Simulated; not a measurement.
# TiB: what a guessed cell relaxes into, part 2 of 2

The task: take a trial cell of TiB to zero force and stress.

DFT PBE, scalar-relativistic, plane waves, PAW. The steps go on from the part before.

## Step 4: Spin check on a coarse mesh

input.yaml

```yaml
crystal:
  lattice:
    - [2.5682039223, 0.0, 0.0]
    - [0.0, 2.5682039223, 0.0]
    - [0.0, 0.0, 3.2273275912]
  atoms:
    - { symbol: Ti, position: [0.0, 0.0, 0.0], spin: 1.0 }
    - { symbol: B, position: [0.5, 0.5, 0.5] }
basis:
  ecutwfc: 420
kpoints:
  mp_grid: { grid: [6, 6, 6] }
hamiltonian:
  xc: pbe
scf:
  occupations: { method: gaussian, width: 0.1 }
  lower_state_search: "off"
output:
  forces: true
  stress: true
  eigenvalues: true
  populations: true
magnetization:
  spin_polarized: true
```

Launch:

```bash
$ dft run input.yaml --threads 1 --pin off --max-ram 2048MiB --backend cpu --events-out ev --progress --plain --runs-dir out
```

Standard output (excerpt; [...] marks lines left out):

```text
[...]
SCF converged after 16 iterations
Magnetization: -0.0000 μB (7.5000 up, 7.5000 down)
Absolute magnetization: 0.0000 μB (∫|ρ↑−ρ↓|, with the PAW one-centre terms)
Spin contamination: 0.0000 ħ² per cell (⟨S²⟩ above its minimum at these occupations)
Per-site moments (μB) at R_I (Å): [(-6.867126660618619e-7, 1.0021073093435284), (1.3728014960695314e-7, 1.0021073093435284)]
Free energy (F): -2655.859451 eV
[...]
E sigma→0 (E₀):  -2655.856124 eV
Entropy (-TS):   -0.006655 eV (-3.327 meV/atom)
Fermi energy:    14.576697 eV
[...]
--- Forces (eV/Å), atoms counted from 1 ---
  atom   1  Ti    -0.00000000     0.00000000     0.00000000
  atom   2  B      0.00000000     0.00000000     0.00000000
[...]
--- Stress (GPa, compression-positive) ---
       -0.156139       0.000000       0.000000
        0.000000      -0.156139       0.000000
        0.000000       0.000000       0.104667
  P = ⅓ Tr σ = -0.0692 GPa (-0.692 kbar)
--- Band table (eV; the first three rows and the last of 80) ---
  k-point 0 ↑: bands = ["-42.0058", "-18.2336", "-17.7039", "-17.7039", "3.7235", "12.6875", "12.9886", "14.8792", "17.6228", "17.6228", "18.6732", "19.6935"]
[...]
--- Löwdin populations: 2 sites ---
  site symbol       q [e]    m [muB]
     0     Ti     11.3340    -0.0000
     1      B      3.6240     0.0000
  spilling = 0.002803 (of n_electrons = 15.000000)
```

It took 1.6 s on 1 thread of Intel Xeon Platinum 8559C (Emerald Rapids), shared host; peak memory 0.34 GiB.

By site:

| atom | Löwdin electrons |
| --- | --- |
| Ti1 | 11.33 |
| B2 | 3.62 |

The same cell is solved with trial moments on Ti. The largest site moment that stays is 0.00 μB and the cell's total 0.00 μB. The workflow keeps spin only above 0.25 μB on a site, so the next run goes without spin.

## Step 5: Relaxation on the finer mesh

The end of the coarse run is made exact in the group found at a tolerance of 0.06 Å and reduced to its primitive cell.

input.yaml

```yaml
crystal:
  lattice:
    - [2.5682039223, 0.0, 0.0]
    - [0.0, 2.5682039223, 0.0]
    - [0.0, 0.0, 3.2273275912]
  atoms:
    - { symbol: Ti, position: [0.0, 0.0, 0.0] }
    - { symbol: B, position: [0.5, 0.5, 0.5] }
basis:
  ecutwfc: 420
kpoints:
  mp_grid: { grid: [22, 22, 18] }
hamiltonian:
  xc: pbe
scf:
  occupations: { method: gaussian, width: 0.1 }
output:
  forces: true
  stress: true
  eigenvalues: true
  write_density: true
  write_potential: true
  elf: true
  volumetric_format: npy
relax:
  adjacent_minimum: "off"
  f_tol: 0.01
  max_steps: 80
  cell: { stress_tol: 0.05 }
```

Launch:

```bash
$ dft run input.yaml --threads 1 --pin off --max-ram 2048MiB --backend cpu --events-out ev --progress --plain --runs-dir out
```

Standard output (excerpt; [...] marks lines left out):

```text
Warning: RAYON_NUM_THREADS=1 ignored (pool sized by the plan → 1); use --threads N
[...]
[... 4 set-up lines as earlier in the session ...]
[...]
Crystal: 2 atoms, lattice volume = 21.286 Å³
Basis set: ecut = 420 eV, 407 PW (Γ), exchange–correlation on 36×36×48 points (8 copies of the dense FFT grid, shifted against one another)
Bands: 12, of which v1, the nominal top of the filled ones, is band 8 counted from 1 (7 counted from 0)
[... 1 set-up line as earlier in the session ...]
Space group: P4/mmm (ITA 123), of the structure as read, at distance tolerance 2.8e-5 Å
k-points: 780 of 8712
[...]
SCF iter   1: F=—  HF=-2655.878454 eV  |F-HF|=—  |Δ(HF+E_count)|=         —  Δρ=1.15e-2  dr2=4.10e-2  ethr=1.77e-3  ⟨swp⟩=4.3  Hψ=46325  notcnv=0
[...]
  atom   1  Ti    -0.00000000    -0.00000000     0.00000000
  atom   2  B      0.00000000     0.00000000     0.00000000
[...]
--- Stress (GPa, compression-positive) ---
        0.031914       0.000000       0.000000
        0.000000       0.031914       0.000000
        0.000000       0.000000       0.019412
  P = ⅓ Tr σ = 0.0277 GPa (0.277 kbar)
--- Band table (eV; the first three rows and the last of 780) ---
  k-point 0: bands = ["-41.9530", "-18.2095", "-17.6460", "-17.6460", "3.7129", "12.7240", "13.0515", "14.9320", "17.6522", "17.6522", "18.7178", "19.6170"]
[...]
--- Relaxed structure (3 steps of the walk, 3 accepted, 1 SCFs on fresh bases) ---
  F+E_penalty+E_count = -2655.87073409 eV   max|allowed force component| = 4.191e-31 eV/Å   (the final SCF, on the basis selected at the relaxed cell)
  cell:  # Å, volume = 21.2779 Å³
    - [2.572753900454017, -4.461791916335132e-35, 0.0]
    - [-4.461791916335132e-35, 2.572753900454017, 0.0]
    - [0.0, 0.0, 3.214635063099541]
  atoms:
    - { symbol: Ti, position: [-4.686957312034716e-36, -3.661685400027122e-38, 0.0] }
    - { symbol: B, position: [0.5, 0.5, 0.5] }
```

Run time: 29 s. Hardware: 1 thread of Intel Xeon Platinum 8559C (Emerald Rapids), shared host; peak memory 0.58 GiB.

Relaxation path:

```csv
step,E - E(step 1) (eV/cell),largest force component (eV/Å),pressure (GPa),volume (Å³)
1,0.0000,0.0000,-0.10,21.29
2,-0.0003,0.0000,0.14,21.27
3,-0.0003,0.0000,0.03,21.28
4,-0.0003,0.0000,0.03,21.28
```

Step 1 is the start. Step 4 repeats the geometry before it on a plane-wave basis chosen anew for that cell, so its energy need not be comparable with the rows above.

|  | before | after | change |
| --- | --- | --- | --- |
| a (Å) | 2.568 | 2.573 | +0.2 % |
| b (Å) | 2.568 | 2.573 | +0.2 % |
| c (Å) | 3.227 | 3.215 | -0.4 % |
| volume (Å³/atom) | 10.64 | 10.64 | 0.0 % |
| shortest distance (Å) | 2.429 | 2.428 | -0.1 % |
| space group (0.01 Å) | P4/mmm | P4/mmm | same |

Forces and stress were held to the start's 16 operations: a distortion of lower symmetry was not tested.

Density in a lattice plane of the grid's cell (edges 2.57 and 3.21 Å, at 0.500 of the third edge), which holds B.

Ten even steps from ' ' (0.23 e/Å³) to '@' (0.73 e/Å³):
```
......                              ....
....                                  ..
          ........::::::........        
      ......::::----------::::......    
      ....::--==++++++++++==--::....    
    ....::--++**##%%%%%%##**++--::....  
  ....::--==**##@@@@@@@@@@##**==--::....
  ....::==++##%%%%%%%%%%%%%%##++==::....
......::==++####**======**####++==::....
....::--==**##**++--::--++**##**==--::..
......::==++####**======**####++==::....
  ....::==++##%%%%%%%%%%%%%%##++==::....
  ....::--==**##@@@@@@@@@@##**==--::....
    ....::--++**##%%%%%%##**++--::....  
      ....::--==++++++++++==--::....    
      ......::::----------::::......    
          ........::::::........        
....                                  ..
......                              ....
......                              ....
```
Columns run along the first of these edges and rows up along the second, over one cell in 20 and 20 even steps from the bottom left corner. Atoms in the plane (fractional): B at (0.50, 0.50).

ELF in the same plane.

Ten even steps from ' ' (0.00) to '@' (0.82):
```
::::::::::----==++******++==----::::::::
::::::::----==++**######**++==----::::::
::------==++**##%%%%%%%%%%##**++==------
----====++**##%%@@@@@@@@@@%%##**++====--
====++**##%%%%@@@@@@@@@@@@@@%%%%##**++==
++++**##%%%%@@@@@@@@@@@@@@@@@@%%%%##**++
******##%%%%%%%%##########%%%%%%%%##****
****####%%####++==--::--==++####%%####**
**##########++--..      ..--++##########
**########**==::          ::==**########
**##########++--..      ..--++##########
****####%%####++==--::--==++####%%####**
******##%%%%%%%%##########%%%%%%%%##****
++++**##%%%%@@@@@@@@@@@@@@@@@@%%%%##**++
====++**##%%%%@@@@@@@@@@@@@@%%%%##**++==
----====++**##%%@@@@@@@@@@%%##**++====--
::------==++**##%%%%%%%%%%##**++==------
::::::::----==++**######**++==----::::::
::::::::::----==++******++==----::::::::
::::::::::::--====++++++====--::::::::::
```
Columns run along the first of these edges and rows up along the second, over one cell in 20 and 20 even steps from the bottom left corner. Atoms in the plane (fractional): B at (0.50, 0.50).

Both are smooth fields of the valence electrons: close to the nuclei they are not physical.

The highest ELF values outside the cores: 0.83 beside B, off the lines to its neighbours, 0.9 Å from B.

## Step 6: What came out

The summary covers parts 1 to 2. Changes of volume or cell count from the first structure of part 1.

| quantity | value |
| --- | --- |
| symmetry at the end (tolerance 0.05 Å) | space group P4/mmm (No. 123) |
| conventional cell | a = 2.573 Å, b = 2.573 Å, c = 3.215 Å, α = 90.00°, β = 90.00°, γ = 90.00° |
| volume | 10.64 Å³/atom |
| energy over the elements | -0.14 eV/atom |
| gap on the mesh | none (metal) |

**Reading.** The space group P4/mmm (No. 123) is kept, and the volume per atom shrinks by 11.5 % from the first guess. A negative formation energy is needed for stability but isn't enough; other structures and compounds were not set against it here. No finished test with a distortion of lower symmetry is shown, so the end may be a saddle point. Other magnetic orders were not searched.
